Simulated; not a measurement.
An input:

```yaml
crystal:
  lattice:
    - [0.0, 2.722727738, 2.722727738]
    - [2.722727738, 0.0, 2.722727738]
    - [2.722727738, 2.722727738, 0.0]
  atoms:
    - { symbol: Si, position: [0.5, 0.5, 0.5] }
    - { symbol: Si, position: [0.75, 0.75, 0.75] }
hamiltonian:
  xc: r2scan
  pseudopotentials:
    kind: paw
    paw:
      Si: "pseudopotentials/Si.paw"
basis:
  ecutwfc: 500
  fft_grid_basis: typed
kpoints:
  mp_grid: { grid: [10, 10, 10], shift: [0, 0, 0] }
magnetization:
  spin_polarized: false
scf:
  occupations: { method: fermi_dirac, width: 0.1 }
  lower_state_search: "off"
output:
  stress: true
```

and its output:

```
Engine: dft, x86_64-unknown-linux-gnu
Pseudopotentials: kind: paw
Pseudopotential: Si, paw, valence charge 4, recommended cutoff 500 eV (meta_gga) 
Functional definition: r2SCAN
  parameter k0 = 0.174
  parameter k1 = 0.065
  parameter a1 = 4.9479
  exchange = r2scan_x(k0 = k0, k1 = k1, a1 = a1)
  correlation = r2scan_c
Crystal: 2 atoms, lattice volume = 40.369 Å³
Basis set: ecut = 500 eV, 965 PW (Γ), exchange–correlation on 120×120×120 points (64 copies of the dense FFT grid, shifted against one another)
Bands: 8, of which v1, the nominal top of the filled ones, is band 4 counted from 1 (3 counted from 0)
Symmetry: 48 space group operations
Space group: Fd-3m (ITA 227), of the structure as read, at distance tolerance 3.4e-5 Å
k-points: 47 of 1000
Non-local potential: Si, projectors of the file, l = 0: 2, l = 1: 2, l = 2: 2
PAW form: soft (Blöchl's): semilocal exchange-correlation on the pseudo side does not see the compensation charge
PAW frozen core: Si, regenerated for the run's functional (the file was generated under x = pbe(κ = 0.804, μ = 0.2195149727645171), c = pbe(β = 0.06672455060314922))
PAW one-centre angular grid: Si, 302 points (default); XC on 160 Gauss nodes
Initial density: superposition of atomic densities (neutral atoms: chi_scale 0, normalization atom), corrected by the library's trained network
Initial wavefunctions: pseudopotential atomic-orbital guess
Functional: x = r2scan, c = r2scan; τ floored in thin density (d = 2e-4 eV/Å³)
SCF iter   1: F=-1278.131904 eV  HF=-1278.117916 eV  |F-HF|=1.40e-2  |Δ(HF+E_count)|=         —  Δρ=3.12e-3  dr2=3.09e-3  dr2_τ=1.21e-2  ethr=1.77e-3  ⟨swp⟩=5.8  Hψ=3360  notcnv=0
SCF iter   2: F=-1278.132837 eV  HF=-1278.132910 eV  |F-HF|=7.39e-5  |Δ(HF+E_count)|=   1.50e-2  Δρ=1.82e-3  dr2=9.09e-4  dr2_τ=4.73e-6  ethr=3.86e-5  ⟨swp⟩=2.0  Hψ=1126  notcnv=0
SCF iter   3: F=-1278.132872 eV  HF=-1278.132865 eV  |F-HF|=7.22e-6  |Δ(HF+E_count)|=   4.53e-5  Δρ=2.05e-4  dr2=1.04e-5  dr2_τ=5.36e-7  ethr=1.14e-5  ⟨swp⟩=2.0  Hψ=492  notcnv=0
SCF iter   4: F=-1278.132874 eV  HF=-1278.132873 eV  |F-HF|=5.61e-7  |Δ(HF+E_count)|=   8.14e-6  Δρ=4.20e-5  dr2=2.44e-7  dr2_τ=4.48e-9  ethr=1.30e-7  ⟨swp⟩=2.4  Hψ=567  notcnv=0
iter 5 did not close the SCF: its close was put off for the readings that it lacked (scf_convergence_deferred on its scf_iter line)
SCF iter   5: F=-1278.132874 eV  HF=-1278.132874 eV  |F-HF|=1.36e-8  |Δ(HF+E_count)|=   6.05e-7  Δρ=9.55e-6  dr2=1.95e-8  dr2_τ=1.85e-10  ethr=3.05e-9  ⟨swp⟩=2.0  Hψ=564  notcnv=0
SCF iter   6: F=-1278.132874 eV  HF=-1278.132874 eV  |F-HF|=8.84e-11  |Δ(HF+E_count)|=   1.55e-8  Δρ=8.47e-7  dr2=1.50e-10  dr2_τ=7.22e-13  ethr=2.43e-10  ⟨swp⟩=2.0  Hψ=1315  notcnv=0
SCF 1 converged in 6 iterations: F = -1278.132874 eV  dr2 = 1.50e-10
SCF converged after 6 iterations
Free energy (F): -1278.132874 eV
Harris-Foulkes:  -1278.132874 eV  (|F-HF|=8.84e-11)
Internal energy: -1278.132466 eV  (E = F + TS)
E sigma→0 (E₀):  -1278.132670 eV
Entropy (-TS):   -0.000408 eV (-0.204 meV/atom)
Fermi energy:    6.439510 eV
--- Per-component energies (eV) ---
  E_band       = 6.375233
  E_kinetic    = 80.780779
  E_local      = -53.820581  (includes V_loc(G=0)·N_el)
  E_nonlocal   = 49.987478
  E_hartree    = 14.993894
  E_xc         = -102.998612
  E_vxc        = -99.469320  (∫ρ·V_xc dr)
  E_paw        = -1039.010005  (= ΣΔE_a)
  E_vpaw       = -4.982785  (= ΣTr[D̂ρ^β])
  E_aug_tail   = 0.000009  (compensation charges beyond the density's cutoff)
  E_vtau       = 3.891858  (kinetic-family band-sum trace: ∫τ·v_τ [+ j·A + Jᵃ·Aᵃ] dr)
  E_ewald      = -227.912563
  E_core_change = -0.152866  (= ΣΔE_core)
  E_smearing   = -0.000408  (= −TS)
  E_closure    = 0.000000  (closes the sum)
  Σ components = -1278.132874   (vs F -1278.132874, Δ=0.00e0)
--- Stress (GPa, compression-positive) ---
       -0.067212      -0.000000       0.000000
       -0.000000      -0.067212       0.000000
       -0.000000      -0.000000      -0.067212
  P = ⅓ Tr σ = -0.0672 GPa (-0.672 kbar)
```

Command:

```sh
dft run input.yaml --threads 2 --pin off --max-ram 5120MiB --backend cpu --events-out ev --progress --plain --runs-dir out
```

On 2 threads of Intel(R) Xeon(R) 6975P-C (Granite Rapids) (shared host) this took about 0.82 s of wall time and 1.5 s of CPU time, with 0.47 GiB at the peak.
